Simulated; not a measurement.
# Structures of SiTe₂: which is lowest?

Plane-wave DFT with scalar-relativistic PAW potentials, cutoff 420 eV, Γ-centred meshes chosen by cell and gap, Gaussian smearing with energies taken to zero width. Every cell was relaxed (cell and atoms) in a run of its own, within the symmetry of its start. Functional: PBE.

Relaxed structures (starts from databases or built by putting these elements on another compound's sites):
A. P4/nmm, 6 atoms in the computed cell, a = 5.193 Å, c = 6.645 Å; sites (symmetry × multiplicity) Si 4mm × 2, Te -4m2 × 2 + 4mm × 2; start: built
B. P4_2/mnm, 6 atoms in the computed cell, a = 6.496 Å, c = 4.052 Å; sites (symmetry × multiplicity) Si m.mm × 2, Te m.2m × 4; start: built
C. R3m, 3 atoms in the computed cell, a = 3.906 Å, c = 18.116 Å; sites (symmetry × multiplicity) Si 3m × 3, Te 3m × 3 + 3m × 3; start: built
D. I4_1/amd, 6 atoms in the computed cell, a = 3.732 Å, c = 23.171 Å; sites (symmetry × multiplicity) Si -4m2 × 4, Te 2mm. × 8; start: built

Q: Rank them by energy. Could pressure change the order?

A:
| structure | group | E − E(lowest) (meV/atom) | V (Å³/atom) | gap on mesh (eV) |
| --- | --- | --- | --- | --- |
| A | P4/nmm | 0.0 | 29.87 | 0.00 |
| B | P4_2/mnm | 62 | 28.50 | 0.00 |
| C | R3m | 75 | 26.59 | 0.00 |
| D | I4_1/amd | 233 | 26.89 | 0.00 |

A is lowest, 62 meV/atom under B. C is denser by 3.28 Å³/atom, so pressure favours it: ΔE/ΔV, with ΔE in eV and 1 eV/Å³ = 160.2 GPa, gives about 3.7 GPa for equal enthalpy if both cells were rigid, a rough figure since the two compress differently. Other structures may lie lower than all of these, and vibrations aren't counted.

Spin-orbit coupling is left out, which matters for the bands of heavy elements.

Time and hardware: 4 timed runs behind this (PBE cell relaxation; inputs of 3 to 6 atoms) took 2.1 to 11 min of wall time each, on one thread of Arm Neoverse V1 or Arm Neoverse V2. Launch command: `dft run input.yaml --threads 1 --pin off --max-ram 2560MiB --backend cpu --events-out ev --progress --plain --runs-dir out`. The hosts were shared with other jobs. The program was a development build.
